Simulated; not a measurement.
Relaxed sheet of WSe2 (a trial structure of the 1T type):

```yaml
crystal:
  lattice:
    - [3.24294, 0.00000, 0.00000]
    - [-1.62147, 2.80847, 0.00000]
    - [0.00000, 0.00000, 32.00000]
  periodic: [true, true, false]
  atoms:
    - { symbol: W, position: [0.00000, 0.00000, 0.50000] }
    - { symbol: Se, position: [0.33333, 0.66667, 0.55438] }
    - { symbol: Se, position: [0.66667, 0.33333, 0.44562] }
```

These are results of an electronic-structure code, DFT PBE+D3(BJ), scalar-relativistic, plane waves, PAW, not measurements. Cutoff 420 eV; k points 12×12×1 on the computed 3-atom cell (Γ-centred); Gaussian smearing, width 0.10 eV; no spin polarisation. No periodic images along c.

Atoms relax at each strain; stress is positive in compression. Unstrained: gap none (metal or semimetal), thickness 3.480 Å.

**Question.** How does it respond to strain along x (y held) of -2, +2, +5 %?

**Answer.**
```tsv
strain (%)	ΔE (meV/cell)	σxx (N/m)	σyy (N/m)	gap	thickness (Å)
-2	13.2	2.58	-0.06	none (metal or semimetal)	3.510
+2	12.9	-2.05	0.11	none (metal or semimetal)	3.447
+5	66.9	-4.10	0.41	none (metal or semimetal)	3.393
```

Spin-orbit coupling is left out, which matters for the bands of heavy elements.

Wall times with 3 atoms in the input, where recorded: PBE+D3(BJ) cell relaxation, 2.3 min; PBE+D3(BJ) relaxation (3 runs), 3.7 to 5.1 min each. They ran on one thread of Intel Xeon at 2.5 GHz (Skylake/Cascade Lake). Each time covers all that its run computed. The hosts were shared, so the times are rough. The program was a development build.
